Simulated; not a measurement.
input.yaml

```yaml
crystal:
  lattice:
    - [4.7076625819, 0.0, 0.0]
    - [-2.353831291, 4.0769553884, 0.0]
    - [0.0, 0.0, 2.7248384135]
  atoms:
    - { symbol: As, position: [0.0, 1.0, 0.0] }
    - { symbol: As, position: [0.3333333333, 0.6666666667, 0.5] }
    - { symbol: As, position: [0.6666666667, 0.3333333333, 0.5] }
hamiltonian:
  xc: r2scan
  pseudopotentials:
    kind: paw
    paw:
      As: "pseudopotentials/As.paw"
basis:
  ecutwfc: 500
  fft_grid_basis: typed
kpoints:
  mp_grid: { grid: [9, 9, 13], shift: [0, 0, 0] }
magnetization:
  spin_polarized: false
scf:
  occupations: { method: fermi_dirac, width: 0.1 }
  lower_state_search: "off"
output:
  stress: true
```

Terminal output

```
Engine: dft, x86_64-unknown-linux-gnu
Pseudopotentials: kind: paw
Pseudopotential: As, paw, valence charge 15, recommended cutoff 500 eV (meta_gga) 
Functional definition: r2SCAN
  parameter k0 = 0.174
  parameter k1 = 0.065
  parameter a1 = 4.9479
  exchange = r2scan_x(k0 = k0, k1 = k1, a1 = a1)
  correlation = r2scan_c
Crystal: 3 atoms, lattice volume = 52.298 Å³
Basis set: ecut = 500 eV, 1311 PW (Γ), exchange–correlation on 144×144×80 points (64 copies of the dense FFT grid, shifted against one another)
Bands: 27, of which v1, the nominal top of the filled ones, is band 23 counted from 1 (22 counted from 0)
Symmetry: 24 space group operations
Space group: P6/mmm (ITA 191), of the structure as read, at distance tolerance 3.7e-5 Å
k-points: 84 of 1053
Non-local potential: As, projectors of the file, l = 0: 2, l = 1: 2, l = 2: 3, l = 3: 1
PAW form: soft (Blöchl's): semilocal exchange-correlation on the pseudo side does not see the compensation charge
PAW frozen core: As, regenerated for the run's functional (the file was generated under x = pbe(κ = 0.804, μ = 0.2195149727645171), c = pbe(β = 0.06672455060314922))
PAW one-centre angular grid: As, 590 points (default); XC on 160 Gauss nodes
Initial density: superposition of atomic densities (neutral atoms: chi_scale 0, normalization atom), corrected by the library's trained network
Initial wavefunctions: pseudopotential atomic-orbital guess
Functional: x = r2scan, c = r2scan; τ floored in thin density (d = 2e-4 eV/Å³)
SCF iter   1: F=-14591.735950 eV  HF=-14591.701114 eV  |F-HF|=3.48e-2  |Δ(HF+E_count)|=         —  Δρ=3.64e-3  dr2=6.08e-3  dr2_τ=2.81e-3  ethr=1.77e-3  ⟨swp⟩=5.2  Hψ=8916  notcnv=0
SCF iter   2: F=-14591.748451 eV  HF=-14591.746936 eV  |F-HF|=1.51e-3  |Δ(HF+E_count)|=   4.58e-2  Δρ=2.48e-3  dr2=2.79e-3  dr2_τ=2.59e-5  ethr=1.35e-5  ⟨swp⟩=2.0  Hψ=5539  notcnv=0  defer=5
SCF iter   3: F=-14591.748952 eV  HF=-14591.748818 eV  |F-HF|=1.35e-4  |Δ(HF+E_count)|=   1.88e-3  Δρ=1.24e-3  dr2=8.26e-4  dr2_τ=1.54e-5  ethr=6.21e-6  ⟨swp⟩=2.0  Hψ=3242  notcnv=0  defer=5
SCF iter   4: F=-14591.749050 eV  HF=-14591.749235 eV  |F-HF|=1.85e-4  |Δ(HF+E_count)|=   4.17e-4  Δρ=7.39e-4  dr2=4.63e-4  dr2_τ=6.70e-6  ethr=1.84e-6  ⟨swp⟩=2.0  Hψ=3218  notcnv=0  defer=5
SCF iter   5: F=-14591.749307 eV  HF=-14591.749303 eV  |F-HF|=3.94e-6  |Δ(HF+E_count)|=   6.85e-5  Δρ=8.54e-5  dr2=2.30e-6  dr2_τ=4.01e-8  ethr=1.03e-6  ⟨swp⟩=2.0  Hψ=3242  notcnv=0  defer=5
SCF iter   6: F=-14591.749307 eV  HF=-14591.749307 eV  |F-HF|=3.40e-7  |Δ(HF+E_count)|=   3.72e-6  Δρ=2.39e-5  dr2=1.70e-7  dr2_τ=2.79e-9  ethr=5.11e-9  ⟨swp⟩=2.9  Hψ=4147  notcnv=0  defer=5
SCF iter   7: F=-14591.749308 eV  HF=-14591.749308 eV  |F-HF|=2.40e-8  |Δ(HF+E_count)|=   4.27e-7  Δρ=5.07e-6  dr2=7.18e-9  dr2_τ=1.40e-10  ethr=2.22e-10  ⟨swp⟩=4.0  Hψ=7349  notcnv=0
SCF 1 converged in 7 iterations: F = -14591.749308 eV  dr2 = 7.18e-9
SCF converged after 7 iterations
Free energy (F): -14591.749308 eV
Harris-Foulkes:  -14591.749308 eV  (|F-HF|=2.40e-8)
Internal energy: -14591.697225 eV  (E = F + TS)
E sigma→0 (E₀):  -14591.723266 eV
Entropy (-TS):   -0.052083 eV (-17.361 meV/atom)
Fermi energy:    13.954168 eV
--- Per-component energies (eV) ---
  E_band       = -585.678819
  E_kinetic    = 310.612963
  E_local      = -4127.904441  (includes V_loc(G=0)·N_el)
  E_nonlocal   = -2011.248544
  E_hartree    = 2410.041541
  E_xc         = -224.218506
  E_vxc        = -256.632390  (∫ρ·V_xc dr)
  E_paw        = -5540.009526  (= ΣΔE_a)
  E_vpaw       = 665.468915  (= ΣTr[D̂ρ^β])
  E_aug_tail   = -0.000019  (compensation charges beyond the density's cutoff)
  E_vtau       = 13.940690  (kinetic-family band-sum trace: ∫τ·v_τ [+ j·A + Jᵃ·Aᵃ] dr)
  E_ewald      = -5404.598469
  E_core_change = -4.372223  (= ΣΔE_core)
  E_smearing   = -0.052083  (= −TS)
  E_closure    = 0.000000  (closes the sum)
  Σ components = -14591.749308   (vs F -14591.749308, Δ=0.00e0)
--- Stress (GPa, compression-positive) ---
        7.342560       0.000000       0.000000
        0.000000       7.342560      -0.000000
        0.000000      -0.000000      11.791268
  P = ⅓ Tr σ = 8.8255 GPa (88.255 kbar)
```

Launched by

```sh
dft run input.yaml --threads 1 --pin off --max-ram 3584MiB --backend cpu --events-out ev --progress --plain --runs-dir out
```

On 1 thread of Intel(R) Xeon(R) Platinum 8259CL CPU @ 2.50GHz (Skylake/Cascade Lake) (shared host) this took about 17 s of wall time and 17 s of CPU time.
